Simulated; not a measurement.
Structure: an ordered 8-atom cell of Al3InAs4 on the zincblende lattice (I-42m), at its r2SCAN minimum. It is tetragonal, I-42m (No. 121); conventional cell a = 5.781 Å, c = 11.543 Å, 24.11 Å³ an atom. Al has 4 As at 2.47 Å; As has 3 Al at 2.45–2.47 Å and 1 In at 2.63 Å; Al has 4 As at 2.45 Å; In has 4 As at 2.63 Å.

```cif
data_structure
_symmetry_space_group_name_H-M 'I-42m'
_symmetry_Int_Tables_number 121
_cell_length_a 5.7814
_cell_length_b 5.7814
_cell_length_c 11.5431
_cell_angle_alpha 90.000
_cell_angle_beta 90.000
_cell_angle_gamma 90.000
_cell_volume 385.83
loop_
_atom_site_label
_atom_site_type_symbol
_atom_site_symmetry_multiplicity
_atom_site_Wyckoff_symbol
_atom_site_fract_x
_atom_site_fract_y
_atom_site_fract_z
_atom_site_occupancy
Al1 Al 4 d 0.00000 0.50000 0.25000 1
As1 As 8 i 0.23687 0.76313 0.36962 1
Al2 Al 2 b 0.50000 0.50000 0.00000 1
In1 In 2 a 0.00000 0.00000 0.00000 1
```

4 runs of a PAW code on this cell differ in the functional (and in the settings that go with it). Levels are in eV from each run's valence top; v1 is the last filled band, c1 the first empty one.

Run A, mean stress +1.9 GPa (compression positive):
```tsv
point	v5	v3	v1	c1	c2	c3
Γ	-2.13	-0.09	0.00	1.35	1.58	2.12
X	-1.00	-0.81	-0.63	1.64	1.88	3.01
P	-1.77	-1.00	-0.67	2.32	2.65	2.65
N	-1.99	-1.58	-0.92	3.32	3.46	3.51
```

Run B, mean stress 0.0 GPa (compression positive):
```tsv
point	v5	v3	v1	c1	c2	c3
Γ	-2.21	-0.08	0.00	1.91	1.91	2.48
X	-1.04	-0.84	-0.65	2.07	2.35	3.44
P	-1.79	-1.04	-0.69	2.71	3.11	3.11
N	-2.04	-1.61	-0.94	3.70	3.85	3.91
```

Run C, mean stress 0.0 GPa (compression positive):
```tsv
point	v5	v3	v1	c1	c2	c3
Γ	-2.38	-0.08	0.00	2.78	2.82	3.45
X	-1.12	-0.91	-0.70	3.03	3.25	4.45
P	-1.93	-1.13	-0.74	3.74	4.07	4.07
N	-2.20	-1.74	-1.01	4.81	4.87	4.92
```

Run D, mean stress +0.1 GPa (compression positive):
```tsv
point	v5	v3	v1	c1	c2	c3
Γ	-2.34	-0.08	0.00	2.18	2.18	2.79
X	-1.10	-0.89	-0.68	2.40	2.62	3.78
P	-1.88	-1.10	-0.72	3.10	3.42	3.42
N	-2.15	-1.70	-0.98	4.14	4.20	4.25
```

Question: Match the runs to PBE, r2SCAN, HSE06, PBE0.

Answer: A is PBE, B is r2SCAN, C is PBE0, D is HSE06. In order of the gap: PBE 1.35, r2SCAN 1.88, HSE06 2.16, PBE0 2.78 eV.

All values are calculated for a non-magnetic cell, which may be hypothetical.

Spin-orbit coupling is left out, which matters wherever the heavy atoms make up the band edges.

The stress of a hybrid is loosely converged in these runs.

Wall time of the runs with 8 atoms in the input: PBE band structure, 14 s; r2SCAN single point, 14 s; PBE relaxation, 21 s; r2SCAN relaxation, 46 s; HSE06 single point, 2.9 min; PBE0 single point, 2.9 min. They ran on 4 threads of Arm Neoverse V2. Launch command: `dft run input.yaml --threads 4 --pin off --max-ram 6451MiB --backend cpu --events-out ev --progress --plain --runs-dir out`. Each time covers all that its run computed. The hosts were shared, and the program was a development build.
